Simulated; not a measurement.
Theory: DFT PBE, scalar-relativistic, plane waves, PAW. All cells share a 420 eV cutoff and Γ-centred k meshes spaced about 0.3 Å⁻¹ or finer (0.25 for metals, 2π included). No spin polarisation.

This relaxed KTl3In3 cell comes from a structure search over trial cells.

```xyz
7
Lattice="5.0159 0.0000 0.0000 0.0000 5.0422 0.0000 -2.5779 0.0000 9.3299" Properties=species:S:1:pos:R:3 pbc="T T T"
K     0.0864    2.5211    2.4601
Tl    0.0449    2.5211    7.9346
Tl    2.5543    0.0000    7.9712
Tl    2.6245    0.0000    0.7818
In    2.5557    2.5211    5.7600
In    2.5813    0.0000    3.9244
In    0.0690    0.0000    5.7226
```

Question: Is it a true minimum?

Answer: As far as tested, yes. The phonons on a 2×1×1 q mesh of the computed 7-atom cell show no imaginary mode. (Phonon run: 6×6×4 k mesh, Gaussian smearing of 0.10 eV.) With atoms moved at random, it ended within 5 meV/atom of its own energy, in a cell of lower symmetry. The optical modes at Γ run from 28 to 110 cm⁻¹, and the highest mode on the mesh lies at 115 cm⁻¹. K has 4 In at 3.84–3.85 Å, 4 Tl at 3.91–3.95 Å and 4 In at 4.12–4.17 Å; Tl on its first site is surrounded by 4 In at 3.32–3.35 Å, 2 Tl at 3.33 Å and 4 Tl at 3.56 Å; Tl on its second site has 2 Tl at 3.30 Å, 4 In at 3.35–3.39 Å, 4 Tl at 3.56 Å and 1 In at 4.05 Å; In on its first site is surrounded by 2 In at 3.12 Å, 4 Tl at 3.32–3.35 Å, 4 In at 3.54–3.57 Å and 2 K at 4.12–4.17 Å; 3 more sites not described. The phonon run warned that its eigensolver hadn't fully converged.

These runs have no spin–orbit coupling, which can matter for Tl. Phonons of metals hang on the k mesh and the smearing.

Wall time of the runs, where recorded: PBE cell relaxation (7 atoms), 8.5 min on one thread; PBE phonon run, 11 min on 3 threads. They ran on Intel Xeon 6975P-C (Granite Rapids). Launch command of the longer: `dft run input.yaml --threads 3 --pin off --max-ram 7680MiB --backend cpu --events-out ev --progress --plain --runs-dir out`. The times give a sense of scale, and aren't a controlled comparison. The hosts were shared, and the program was a development build.
